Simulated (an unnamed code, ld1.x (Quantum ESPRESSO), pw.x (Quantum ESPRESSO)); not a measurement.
## W: does the RRKJ potential hold in the solid?

| Quantity | Value |
| --- | --- |
| Element | tungsten (W) |
| Generator | ld1.x (Quantum ESPRESSO) 7.5 |
| Type | norm-conserving RRKJ (Kleinman–Bylander form) |
| Functional | PBE |
| Relativity | scalar-relativistic |
| Frozen core | [Xe] 4f14 |
| Valence charge | 6 |
| Reference configuration | 5d4 6s2 6p0 |
| Partial waves | 6p (bound, empty): rc 4.10 bohr; 5d (bound): rc 2.45 bohr; 6s (bound): rc 2.35 bohr |
| Local potential | the s channel |
| Core correction | a·sin(br)/r model core inside 2.30 bohr |
| rho0 | 0.001 |

Crystal test: diamond W in pw.x 7.5, no spin, 8³ k-points, Fermi–Dirac smearing 0.01 Ry, cutoffs 50/200 Ry. The reference is all-electron LAPW (unnamed code) with the same functional, mesh and smearing; V0 and B0 come from Birch–Murnaghan fits to the pressures at five volumes. Errors are pseudo minus all-electron; Δ is the rms difference of the E(V) curves that follow from these fits, minima aligned, over ±6 % about the mean V0. Mesh and smearing are coarse, so the numbers serve the comparison and aren't converged zero-temperature values; the lattice is a test structure that the element need not adopt.

| V (Å³/atom) | P all-electron (GPa) | P pseudo (GPa) |
| --- | --- | --- |
| 23.598 | 6.65 | 8.79 |
| 24.219 | 3.09 | 5.11 |
| 24.840 | -0.08 | 1.84 |
| 25.461 | -2.88 | -1.07 |
| 26.082 | -5.37 | -3.66 |

All-electron: a0 = 5.834 Å (V0 = 24.82 Å³/atom), B0 = 119.3 GPa.

Pseudopotential: mean pressure error (GPa): +1.92; a0 (Å): 5.865; a0 error (%): +0.53; B0 error (%): -2.4; Δ (meV/atom): 10.3. The largest radius (4.10 bohr) exceeds half the bond length (2.39 bohr), so the spheres overlap, which is one possible source of error among others. This is a poor potential for the solid.

At the middle volume, how do free energy and pressure move when the wave cutoff is lowered (ecutrho kept at four times it)?

```json
{"cutoff (Ry)": "22", "shift of F (meV/atom)": "+169.9", "shift of P (GPa)": "-7.97"}
{"cutoff (Ry)": "30", "shift of F (meV/atom)": "+3.7", "shift of P (GPa)": "-0.07"}
{"cutoff (Ry)": "40", "shift of F (meV/atom)": "+1.1", "shift of P (GPa)": "-0.01"}
```

Input at the middle volume:

```
&control
  calculation='scf', prefix='x', pseudo_dir='./', outdir='./tmp', tstress=.true., disk_io='low'
/
&system
  ibrav=0, nat=2, ntyp=1, ecutwfc=50, ecutrho=200, nbnd=14,
  occupations='smearing', smearing='fd', degauss=0.01
/
&electrons
  conv_thr=1e-09, mixing_beta=0.4, electron_maxstep=70
/
ATOMIC_SPECIES
W 1.0 W.UPF
CELL_PARAMETERS angstrom
  0.00000000 2.91776648 2.91776648
  2.91776648 0.00000000 2.91776648
  2.91776648 2.91776648 0.00000000
ATOMIC_POSITIONS crystal
W 0.0000 0.0000 0.0000
W 0.2500 0.2500 0.2500
K_POINTS automatic
8 8 8 0 0 0
```

```bash
pw.x < W.scf.in > W.scf.out
```

Lines of the output:

```
Message from routine setup:
     using ibrav=0 with symmetry is DISCOURAGED, use correct ibrav instead
     lattice parameter (alat)  =       7.7977  a.u.
     unit-cell volume          =     335.2573 (a.u.)^3
     number of electrons       =        12.00
     number of Kohn-Sham states=           14
     kinetic-energy cutoff     =      50.0000  Ry
     charge density cutoff     =     200.0000  Ry
     scf convergence threshold =      1.0E-09
     Exchange-correlation= PBE
     number of k points=    29  Fermi-Dirac smearing, width (Ry)=  0.0100
     iteration #  1     ecut=    50.00 Ry     beta= 0.40
     total energy              =     -32.61700997 Ry
     estimated scf accuracy    <       0.06309468 Ry
     iteration #  2     ecut=    50.00 Ry     beta= 0.40
     total energy              =     -32.61643214 Ry
     estimated scf accuracy    <       0.01301115 Ry
     iteration #  3     ecut=    50.00 Ry     beta= 0.40
     total energy              =     -32.61703866 Ry
     estimated scf accuracy    <       0.00098201 Ry
     iteration #  4     ecut=    50.00 Ry     beta= 0.40
     total energy              =     -32.61713606 Ry
     estimated scf accuracy    <       0.00001058 Ry
     iteration #  5     ecut=    50.00 Ry     beta= 0.40
     total energy              =     -32.61714185 Ry
     estimated scf accuracy    <       0.00000440 Ry
     iteration #  6     ecut=    50.00 Ry     beta= 0.40
     total energy              =     -32.61714227 Ry
     estimated scf accuracy    <       0.00000058 Ry
     iteration #  7     ecut=    50.00 Ry     beta= 0.40
     total energy              =     -32.61714229 Ry
     estimated scf accuracy    <       0.00000003 Ry
     iteration #  8     ecut=    50.00 Ry     beta= 0.40
     the Fermi energy is     7.9190 ev
!    total energy              =     -32.61714230 Ry
     estimated scf accuracy    <          2.5E-10 Ry
     smearing contrib. (-TS)   =      -0.01308412 Ry
     The total energy is F=E-TS. E is the sum of the following terms:
     one-electron contribution =      10.41569115 Ry
     hartree contribution      =       2.96383982 Ry
     xc contribution           =     -10.81266362 Ry
     ewald contribution        =     -35.17092554 Ry
     convergence has been achieved in   8 iterations
          total   stress  (Ry/bohr**3)                   (kbar)     P=       18.40
```

The run at the middle volume (29 k-points, 8 iterations) took about 11 s on one core of a shared host (Neoverse-V1, 32 threads, 247 GiB, load 17).
